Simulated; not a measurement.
Cd started on a Ga site in zincblende GaAs, 64 atoms, charge +1

All numbers come from an electronic-structure code (PAW, plane waves, no spin–orbit coupling) at the single k point (¼, ¼, ¼) without its symmetry partners. The atoms were relaxed with PBEsol in a fixed cell; other functionals are single points on those atoms unless said otherwise. The valence top and gap of the host come from its small cell on a dense mesh, with the band extrema sought between the mesh points, lined up by the mean potential, PBEsol gap 0.42 eV, r²SCAN gap 0.99 eV. The charge correction uses an assumed dielectric constant of 12.9.

Cell: a = 11.320 Å, b = 11.320 Å, c = 11.320 Å, α = 90.00°, β = 90.00°, γ = 90.00°.

Nearest atoms after relaxation, from the placed atom (for vacancies from the middle of the vacant sites): As at 2.54 Å, As at 2.57 Å, As at 2.58 Å, As at 2.58 Å.

Chemical potentials μ are those of reference phases of the elements at zero temperature by the same functional (the usual solids, diamond for C, grey Sn, and the molecules H2, N2, O2, F2, Cl2, Br2 and S8).

| functional | E(defect) − E(host) − Σ nμ + q·E_VBM (eV) | monopole (eV) | alignment (eV) | formation energy at E_F = VBM (eV) | moment (μB) | wall time, shared host |
| --- | --- | --- | --- | --- | --- | --- |
| PBEsol | 1.26 | 0.14 | 0.01 | 1.41 | 1.9 | 5.7 s on NVIDIA GB200 (relaxation) |

Q: Estimate the formation energy and moment that r²SCAN gives on these atoms.

A: 1.57 eV at E_F = VBM (1.41 eV before the monopole term 0.14 eV and the alignment 0.02 eV), moment 2.0 μB.

Q: How does the monopole term follow by hand for this cubic cell?

A: q²·α·e²/(4πε₀)/(2εL) with the Madelung constant α = 2.837 and e²/4πε₀ = 14.40 eV·Å: 1 × 2.837 × 14.40 / (2 × 12.9 × 11.320) = 0.14 eV.

r²SCAN one-electron levels near the gap (the ten most localised at most), from the host's valence top, not corrected for the charge's images:

```
level (eV)  spin  filling  atoms sharing it  element of the atom with most weight
     -0.14    up     1.00              44.3                                spread
     -0.14    up     1.00              44.5                                spread
     -0.03  down     0.00              34.8                                spread
     -0.02  down     0.00              34.4                                spread
```

The charge may sit partly in a band of the host, at the cell's one k point and not at the band edge; then the formation energy is too high and the charge correction doesn't apply as it stands.

All elements are taken at their own reference at once; growth conditions shift these energies, within the limits that competing phases set.

One k point and a cell of this size can leave errors of several tenths of an eV in such numbers.

Cadmium has one valence electron fewer than gallium, so substitution leaves one hole, and the positive charge adds a second. The two empty spin-down levels account for the r²SCAN moment of 2.0 μB, but they are spread over about 34 atoms each. This suggests two parallel-spin holes in As 4p-derived valence states rather than a local moment on Cd, whose 4d shell remains filled. Their near-degeneracy at the sampled k point probably favours parallel alignment through exchange, which dilute holes in a real crystal need not retain.

This picture fits the well-known behaviour of Cd in GaAs as a shallow acceptor: the nominal positive state is better read as an ionised acceptor accompanied by two holes than as a donor state of Cd. The Cd–As distances exceed the host's Ga–As bond length, as expected for the larger Cd atom pushing its neighbours outward. The acceptor's binding energy can't be obtained from this charge state alone.
